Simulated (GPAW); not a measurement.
# Si (P6/mmm) in GPAW: settings compared, part 2 of 2

GPAW 26.7.0. The steps go on from the part before.

## 3. Relaxation of cell and atoms, PBEsol+D3

run.py

```python
from ase.calculators.mixing import SumCalculator
from ase.filters import FrechetCellFilter
from ase.io import read, write
from ase.optimize import BFGS
from dftd3.ase import DFTD3
from gpaw import GPAW, PW, setup_paths

setup_paths.insert(0, '.')

atoms = read('POSCAR')

calc = GPAW(mode=PW(600),
            xc='PBEsol',
            kpts={'size': (8, 8, 10), 'gamma': True},
            occupations={'name': 'fermi-dirac', 'width': 0.05},
            nbands=11,
            convergence={'density': 1e-05, 'forces': 0.0001},
            maxiter=150,
            txt='gpaw.txt')
atoms.calc = SumCalculator([calc, DFTD3(method='pbesol', damping='d3zero')])
opt = BFGS(FrechetCellFilter(atoms), trajectory='relax.traj', logfile='-')
done = opt.run(fmax=0.02, steps=60)
calc.write('gs.gpw')
write('result.traj', atoms)
print('Converged:', done)
print('Cell:', atoms.cell.cellpar().round(4))
print('Volume:', round(atoms.get_volume(), 4))
print(atoms.get_scaled_positions().round(5))
```

POSCAR

```
Si
1.0
    4.1209498811      0.0000000000      0.0000000000
   -2.0604749406      3.5688472848      0.0000000000
    0.0000000000      0.0000000000      2.6547900000
Si
2
Direct
    0.3333300000      0.6666700000      0.5000000000
    0.6666633333      0.3333366667      0.5000000000
```

Potentials or basis: PAW data sets generated in the run's folder for this functional, pw.

Command:

```bash
> gpaw-setup -f PBEsol Si
> OMP_NUM_THREADS=1 python run.py
```

It converged, with:

| Quantity | Value |
| --- | --- |
| Free energy | -11.0236 eV |
| Relaxed volume | 18.90 Å³/atom |
| Relaxed cell | a = 4.083 Å, b = 4.083 Å, c = 2.619 Å, α = 90.00°, β = 90.00°, γ = 120.00° |
| Space group after relaxing (to 0.05 Å) | P6/mmm (No. 191) |
| Energy gained by relaxing | 5.1 meV/atom |
| Ionic steps | 3 |
| Pressure after relaxing | 0.1 GPa |
| Band gap on the k mesh | none (metal or under the smearing width) |
| Dispersion energy per atom | -0.119 eV |

Stress tensor (GPa, compression positive):
```
 0.16  0.00  0.00
 0.00  0.16  0.00
 0.00  0.00 -0.02
```

Step by step:
| step | energy change (eV) | largest force (eV/Å) | pressure (GPa) | volume (Å³) |
| --- | --- | --- | --- | --- |
| 1 | 0.0000 | 0.0000 | -2.58 | 39.04 |
| 2 | -0.0039 | 0.0000 | -2.05 | 38.78 |
| 3 | -0.0103 | 0.0000 | 0.10 | 37.81 |

Final structure:
```
Si
1.0
     4.08297    0.00000    0.00000
    -2.04149    3.53596    0.00000
     0.00000    0.00000    2.61890
Si
2
Direct
  0.33333 0.66667 0.50000
  0.66666 0.33334 0.50000
```

Levels at points of the mesh, in eV from the Fermi level:
| k point | band 1 | band 2 | band 3 | band 4 | band 5 | band 6 | band 7 |
| --- | --- | --- | --- | --- | --- | --- | --- |
| (0.00, 0.00, 0.00) | -12.50 | -2.90 | -2.90 | -2.65 | 1.21 | 1.21 | 5.47 |
| (0.00, 0.00, 0.50) | -8.38 | -6.06 | -0.05 | -0.05 | 1.27 | 3.63 | 4.41 |
| (0.50, 0.00, 0.00) | -10.61 | -8.92 | -4.13 | -1.38 | 6.32 | 7.12 | 7.30 |
| (0.50, 0.00, 0.50) | -6.48 | -4.91 | -4.37 | -2.69 | -1.11 | 3.04 | 3.83 |
| (0.50, 0.50, 0.00) | -10.61 | -8.92 | -4.13 | -1.38 | 6.32 | 7.12 | 7.30 |
| (0.50, 0.50, 0.50) | -6.48 | -4.91 | -4.37 | -2.69 | -1.11 | 3.04 | 3.83 |

Caveat: the real-space grid changes only in steps as the cell moves; pairwise dispersion overbinds metals, which lowers pressure and volume.

## 4. Relaxation of cell and atoms, PBEsol+D3(BJ)

run.py, as its differences from that of step 3:

```diff
@@ -19,3 +19,3 @@
             txt='gpaw.txt')
-atoms.calc = SumCalculator([calc, DFTD3(method='pbesol', damping='d3zero')])
+atoms.calc = SumCalculator([calc, DFTD3(method='pbesol', damping='d3bj')])
 opt = BFGS(FrechetCellFilter(atoms), trajectory='relax.traj', logfile='-')
```

POSCAR is that of step 3.

Command:

```bash
> gpaw-setup -f PBEsol Si
> OMP_NUM_THREADS=1 python run.py
```

It converged, with:

| Item | Value |
| --- | --- |
| Free energy | -11.3602 eV |
| Relaxed volume | 18.63 Å³/atom |
| Relaxed cell | a = 4.064 Å, b = 4.064 Å, c = 2.605 Å, α = 90.00°, β = 90.00°, γ = 120.00° |
| Space group after relaxing (to 0.05 Å) | P6/mmm (No. 191) |
| Energy gained by relaxing | 11.6 meV/atom |
| Ionic steps | 4 |
| Pressure after relaxing | 0.0 GPa |
| Band gap on the k mesh | none (metal or under the smearing width) |
| Dispersion energy per atom | -0.290 eV |

Stress tensor (GPa, compression positive):
```
 0.09  0.00  0.00
 0.00  0.09  0.00
 0.00  0.00 -0.15
```

The path:
```csv
step,energy change (eV),largest force (eV/Å),pressure (GPa),volume (Å³)
1,0.0000,0.0000,-3.91,39.04
2,-0.0089,0.0000,-3.12,38.65
3,-0.0231,0.0000,0.23,37.18
4,-0.0232,0.0000,0.01,37.27
```

Final structure:
```yaml
crystal:
  lattice:
    - [4.06432, 0.00000, 0.00000]
    - [-2.03216, 3.51980, 0.00000]
    - [0.00000, 0.00000, 2.60507]
  atoms:
    - { symbol: Si, position: [0.33333, 0.66667, 0.50000] }
    - { symbol: Si, position: [0.66666, 0.33334, 0.50000] }
```

Levels at points of the mesh, in eV from the Fermi level:
| k point | band 1 | band 2 | band 3 | band 4 | band 5 | band 6 | band 7 |
| --- | --- | --- | --- | --- | --- | --- | --- |
| (0.00, 0.00, 0.00) | -12.60 | -2.94 | -2.94 | -2.61 | 1.19 | 1.19 | 5.46 |
| (0.00, 0.00, 0.50) | -8.41 | -6.14 | -0.03 | -0.03 | 1.29 | 3.82 | 4.45 |
| (0.50, 0.00, 0.00) | -10.69 | -8.99 | -4.18 | -1.41 | 6.37 | 7.16 | 7.36 |
| (0.50, 0.00, 0.50) | -6.48 | -4.91 | -4.43 | -2.74 | -1.11 | 3.09 | 3.80 |
| (0.50, 0.50, 0.00) | -10.69 | -8.99 | -4.18 | -1.41 | 6.37 | 7.16 | 7.36 |
| (0.50, 0.50, 0.50) | -6.48 | -4.91 | -4.43 | -2.74 | -1.11 | 3.09 | 3.80 |

Caveat: the real-space grid changes only in steps as the cell moves; pairwise dispersion overbinds metals, which lowers pressure and volume.

## 5. Relaxation of cell and atoms, PBEsol+D3(BJ)+ATM

run.py, as its differences from that of step 4:

```diff
@@ -19,3 +19,3 @@
             txt='gpaw.txt')
-atoms.calc = SumCalculator([calc, DFTD3(method='pbesol', damping='d3bj')])
+atoms.calc = SumCalculator([calc, DFTD3(damping='d3bj', params_tweaks=dict(method='pbesol', atm=True))])
 opt = BFGS(FrechetCellFilter(atoms), trajectory='relax.traj', logfile='-')
```

POSCAR is that of step 4.

Command:

```bash
> gpaw-setup -f PBEsol Si
> OMP_NUM_THREADS=1 python run.py
```

It converged, with:

```yaml
Free_energy: -11.3310 eV
Relaxed_volume: 18.68 Å³/atom
Relaxed_cell: a = 4.068 Å, b = 4.068 Å, c = 2.607 Å, α = 90.00°, β = 90.00°, γ = 120.00°
Space_group_after_relaxing_to_0.05_Å: P6/mmm (No. 191)
Energy_gained_by_relaxing: 10.3 meV/atom
Ionic_steps: 4
Pressure_after_relaxing: 0.0 GPa
Band_gap_on_the_k_mesh: none (metal or under the smearing width)
Dispersion_energy_per_atom: -0.275 eV
```

Stress tensor (GPa, compression positive):
```
 0.08  0.00  0.00
 0.00  0.08  0.00
 0.00  0.00 -0.14
```

The path:
```csv
step,energy change (eV),largest force (eV/Å),pressure (GPa),volume (Å³)
1,0.0000,0.0000,-3.69,39.04
2,-0.0079,0.0000,-2.94,38.67
3,-0.0206,0.0000,0.20,37.29
4,-0.0207,0.0000,0.01,37.37
```

Final structure:
```
Si
1.0
     4.06788    0.00000    0.00000
    -2.03394    3.52289    0.00000
     0.00000    0.00000    2.60743
Si
2
Direct
  0.33333 0.66667 0.50000
  0.66666 0.33334 0.50000
```

Levels at points of the mesh, in eV from the Fermi level:
| k point | band 2 | band 3 | band 4 | band 5 | band 6 | band 7 |
| --- | --- | --- | --- | --- | --- | --- |
| (0.00, 0.00, 0.00) | -2.93 | -2.93 | -2.62 | 1.19 | 1.19 | 5.46 |
| (0.00, 0.00, 0.50) | -6.12 | -0.03 | -0.03 | 1.28 | 3.79 | 4.44 |
| (0.50, 0.00, 0.00) | -8.97 | -4.17 | -1.40 | 6.36 | 7.15 | 7.35 |
| (0.50, 0.00, 0.50) | -4.91 | -4.42 | -2.73 | -1.11 | 3.08 | 3.80 |
| (0.50, 0.50, 0.00) | -8.97 | -4.17 | -1.40 | 6.36 | 7.15 | 7.35 |
| (0.50, 0.50, 0.50) | -4.91 | -4.42 | -2.73 | -1.11 | 3.08 | 3.80 |

Caveat: the real-space grid changes only in steps as the cell moves; pairwise dispersion overbinds metals, which lowers pressure and volume.

## 6. Relaxation of cell and atoms, PBEsol+D4

run.py, as its differences from that of step 5:

```diff
@@ -4,3 +4,3 @@
 from ase.optimize import BFGS
-from dftd3.ase import DFTD3
+from dftd4.ase import DFTD4
 from gpaw import GPAW, PW, setup_paths
@@ -19,3 +19,3 @@
             txt='gpaw.txt')
-atoms.calc = SumCalculator([calc, DFTD3(damping='d3bj', params_tweaks=dict(method='pbesol', atm=True))])
+atoms.calc = SumCalculator([calc, DFTD4(method='pbesol')])
 opt = BFGS(FrechetCellFilter(atoms), trajectory='relax.traj', logfile='-')
```

POSCAR is that of step 5.

Potentials or basis: PAW data sets generated in the run's folder for this functional, pw.

Command:

```bash
> gpaw-setup -f PBEsol Si
> OMP_NUM_THREADS=1 python run.py
```

It converged, with:

```yaml
Free_energy: -11.1855 eV
Relaxed_volume: 18.81 Å³/atom
Relaxed_cell: a = 4.077 Å, b = 4.077 Å, c = 2.613 Å, α = 90.00°, β = 90.00°, γ = 120.00°
Space_group_after_relaxing_to_0.05_Å: P6/mmm (No. 191)
Energy_gained_by_relaxing: 7.5 meV/atom
Ionic_steps: 4
Pressure_after_relaxing: 0.0 GPa
Band_gap_on_the_k_mesh: none (metal or under the smearing width)
Dispersion_energy_per_atom: -0.201 eV
```

Stress tensor (GPa, compression positive):
```
 0.07  0.00  0.00
 0.00  0.07  0.00
 0.00  0.00 -0.10
```

Step by step:
| step | energy change (eV) | largest force (eV/Å) | pressure (GPa) | volume (Å³) |
| --- | --- | --- | --- | --- |
| 1 | 0.0000 | 0.0000 | -3.13 | 39.04 |
| 2 | -0.0057 | 0.0000 | -2.48 | 38.73 |
| 3 | -0.0149 | 0.0000 | 0.14 | 37.56 |
| 4 | -0.0149 | 0.0000 | 0.01 | 37.62 |

Final structure:
```
Si
1.0
     4.07678    0.00000    0.00000
    -2.03839    3.53060    0.00000
     0.00000    0.00000    2.61337
Si
2
Direct
  0.33333 0.66667 0.50000
  0.66666 0.33334 0.50000
```

Levels at points of the mesh, in eV from the Fermi level:
```
           k point  band 1  band 2  band 3  band 4  band 5  band 6  band 7
(0.00, 0.00, 0.00)  -12.53   -2.92   -2.92   -2.64    1.20    1.20    5.46
(0.00, 0.00, 0.50)   -8.39   -6.08   -0.04   -0.04    1.27    3.70    4.43
(0.50, 0.00, 0.00)  -10.64   -8.94   -4.14   -1.39    6.33    7.14    7.32
(0.50, 0.00, 0.50)   -6.48   -4.91   -4.39   -2.70   -1.10    3.06    3.82
(0.50, 0.50, 0.00)  -10.64   -8.94   -4.14   -1.39    6.33    7.14    7.32
(0.50, 0.50, 0.50)   -6.48   -4.91   -4.39   -2.70   -1.10    3.06    3.82
```

Caveat: the real-space grid changes only in steps as the cell moves; pairwise dispersion overbinds metals, which lowers pressure and volume.

## 7. Overview

| level | gap on the mesh (eV) | pressure (GPa) | relaxed volume (Å³/atom) |
| --- | --- | --- | --- |
| PBEsol | none | 0.0 | 19.14 |
| PBEsol+D3 | none | 0.1 | 18.90 |
| PBEsol+D3(BJ) | none | 0.0 | 18.63 |
| PBEsol+D3(BJ)+ATM | none | 0.0 | 18.68 |
| PBEsol+D4 | none | 0.0 | 18.81 |

Alike in all rows: task relaxation of cell and atoms; potentials or basis PAW data sets generated in the run's folder for this functional, pw; no spin polarisation; cell relaxed; k mesh 8 × 8 × 10; cutoff (eV) 600; smearing fermi-dirac 0.05 eV.

Caveats: the real-space grid changes only in steps as the cell moves; pairwise dispersion overbinds metals, which lowers pressure and volume (some runs).

Absolute energies hang on the potentials; compare differences alone.
